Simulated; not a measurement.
antiAuCu3-structured Zr3Al

**The experiment.** The Crystallography Open Database holds a cell as deposited of cubic Zr3Al (space group Pm-3m), temperature not stated (1990): a = 4.392 Å, 21.18 Å³/atom.

The computed numbers are results of PBEsol, scalar-relativistic (no spin polarisation) in a plane-wave PAW code at 420 eV, 8×8×8 k-mesh, Gaussian smearing of 0.05 eV. The datasets are the program's generated set soft_2.

```cif
data_structure
_symmetry_space_group_name_H-M 'Pm-3m'
_symmetry_Int_Tables_number 221
_cell_length_a 4.3295
_cell_length_b 4.3295
_cell_length_c 4.3295
_cell_angle_alpha 90.000
_cell_angle_beta 90.000
_cell_angle_gamma 90.000
_cell_volume 81.16
loop_
_atom_site_label
_atom_site_type_symbol
_atom_site_symmetry_multiplicity
_atom_site_Wyckoff_symbol
_atom_site_fract_x
_atom_site_fract_y
_atom_site_fract_z
_atom_site_occupancy
Zr1 Zr 3 c 0.00000 0.50000 0.50000 1
Al1 Al 1 a 0.00000 0.00000 0.00000 1
```

The start was a prototype's sites filled with these elements; the Crystallography Open Database holds the compound in this structure.

The cell above was scaled in volume, its shape and atoms being fixed by the lattice's symmetry. Energies are counted from the cell above.

Cell and atoms are those of this level's equilibrium.

```json
{"V (Å³/atom)": "19.48", "ΔE (meV/atom)": "11.2", "P (GPa)": "4.6"}
{"V (Å³/atom)": "19.88", "ΔE (meV/atom)": "2.7", "P (GPa)": "2.2"}
{"V (Å³/atom)": "20.29", "ΔE (meV/atom)": "0.0", "P (GPa)": "0.0"}
{"V (Å³/atom)": "20.69", "ΔE (meV/atom)": "2.7", "P (GPa)": "-2.1"}
{"V (Å³/atom)": "21.10", "ΔE (meV/atom)": "10.4", "P (GPa)": "-3.9"}
```

(1) What do the points give for the equilibrium volume, the bulk modulus and its pressure derivative (third-order Birch–Murnaghan)?

Answer:

(1) V0 = 20.28 Å³/atom, B0 = 106 GPa, B0′ = 3.6.

B0·V0 = 106.5 GPa × 20.28 Å³ = 13.48 eV/atom sets the scale: near the minimum ΔE ≈ ½ B0 V0 x², with x = V/V0 − 1, and a pressure of 1.1 GPa squeezes the volume by about 1 %. At the ends of the curve: x = −4.0 % predicts 10.6 meV/atom and the run gives 11.2; x = +4.0 % predicts 11.0 meV/atom and the run gives 10.4. Compression costs more and expansion less than the parabola says, since the crystal stiffens as it shrinks; B0′ measures that.

**Against experiment.** PBEsol gives 4.330 Å and 20.29 Å³/atom, −4.2 % in volume (−1.4 % in length) from the database's cell. That is a large miss for PBEsol, or the entry is off. The run is a metal.

Cost: 5 of the runs behind this (PBEsol single point; inputs of 4 atoms) took 2.2 to 6.6 s of wall time each (median 2.4 s), on 4 threads (processor not recorded). The program was a development build.
